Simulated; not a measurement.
# CdHg3Te4: one candidate of a structure search

Where does this trial cell of CdHg3Te4 go when cell and atoms are let free?

Method: DFT PBE, scalar-relativistic, plane waves, PAW.

**1. The starting structure**

The structure is tetragonal, space group P-4m2 (No. 115). Conventional cell: a = 4.415 Å, b = 4.415 Å, c = 12.487 Å, α = 90.00°, β = 90.00°, γ = 90.00°. Around Cd (site symmetry -4m2) lie 4 Te at 2.70 Å. Hg (site symmetry 2mm) is surrounded by 4 Te at 2.70 Å. Hg (site symmetry -4m2) has 4 Te at 2.70 Å as nearest neighbours. Around Te (site symmetry 2mm) lie 4 Hg at 2.70 Å. Te (site symmetry 2mm) is surrounded by 2 Cd at 2.70 Å and 2 Hg at 2.70 Å.

Structure file:

```cif
data_structure
_symmetry_space_group_name_H-M 'P 1'
_symmetry_Int_Tables_number 1
_cell_length_a 4.4148
_cell_length_b 4.4148
_cell_length_c 12.4869
_cell_angle_alpha 90.000
_cell_angle_beta 90.000
_cell_angle_gamma 90.000
_cell_volume 243.38
loop_
_atom_site_label
_atom_site_type_symbol
_atom_site_fract_x
_atom_site_fract_y
_atom_site_fract_z
_atom_site_occupancy
Cd1 Cd 0.00000 0.00000 0.00000 1
Hg1 Hg 0.50000 0.50000 0.25000 1
Hg2 Hg 0.00000 0.00000 0.50000 1
Hg3 Hg 0.50000 0.50000 0.75000 1
Te1 Te 0.50000 0.00000 0.37500 1
Te2 Te 0.00000 0.50000 0.62500 1
Te3 Te 0.50000 0.00000 0.87500 1
Te4 Te 0.00000 0.50000 0.12500 1
```

The start is an ordering of an alloy on its end members' structure types: elements ordered on the sites of the HgTe type, Cd/Hg on Hg (P-4m2, No. 115).

**2. The guess as it stands, on a coarse mesh**

The input, input.yaml:

```yaml
crystal:
  lattice:
    - [4.41479811, 0.0, 0.0]
    - [0.0, 4.41479811, 0.0]
    - [0.0, 0.0, 12.48693473]
  atoms:
    - { symbol: Cd, position: [0.0, 0.0, 0.0] }
    - { symbol: Hg, position: [0.5, 0.5, 0.25] }
    - { symbol: Hg, position: [0.0, 0.0, 0.5] }
    - { symbol: Hg, position: [0.5, 0.5, 0.75] }
    - { symbol: Te, position: [0.5, 0.0, 0.375] }
    - { symbol: Te, position: [0.0, 0.5, 0.625] }
    - { symbol: Te, position: [0.5, 0.0, 0.875] }
    - { symbol: Te, position: [0.0, 0.5, 0.125] }
basis:
  ecutwfc: 420
kpoints:
  mp_grid: { grid: [4, 4, 2] }
hamiltonian:
  xc: pbe
scf:
  occupations: { method: gaussian, width: 0.1 }
  lower_state_search: "off"
output:
  forces: true
  stress: true
  eigenvalues: true
```

Run with:

```console
$ dft run input.yaml --threads 1 --pin off --max-ram 2560MiB --backend cpu --events-out ev --progress --plain --runs-dir out
```

Output (excerpt; [...] marks lines left out):

```text
[...]
SCF converged after 6 iterations
Free energy (F): -77615.093474 eV
[...]
E sigma→0 (E₀):  -77615.090908 eV
Entropy (-TS):   -0.005132 eV (-0.641 meV/atom)
Fermi energy:    10.239041 eV
[...]
--- Forces (eV/Å), atoms counted from 1 ---
  atom   1  Cd     0.00000000     0.00000000     0.00000000
  atom   2  Hg     0.00000000     0.00000000     0.01483930
  atom   3  Hg    -0.00000000     0.00000000     0.00000000
  atom   4  Hg     0.00000000     0.00000000    -0.01483930
  atom   5  Te     0.00000000     0.00000000     0.00012293
  atom   6  Te    -0.00000000     0.00000000    -0.00012293
  atom   7  Te     0.00000000     0.00000000     0.17355828
  atom   8  Te    -0.00000000     0.00000000    -0.17355828
[...]
--- Stress (GPa, compression-positive) ---
       10.604861       0.000000       0.000000
        0.000000      10.604861       0.000000
        0.000000       0.000000      10.209874
  P = ⅓ Tr σ = 10.4732 GPa (104.732 kbar)
--- Band table (eV; the first three rows and the last of 12) ---
[...]
```

It took 8.1 s on 1 thread of Intel Xeon 6975P-C (Granite Rapids), shared host; peak memory 0.57 GiB.

Read-out: pressure 10.5 GPa, largest force 0.17 eV/Å, gap on this mesh none (metal). A cheap, loose relaxation comes first.

(Part 1 of 3 ends here.)
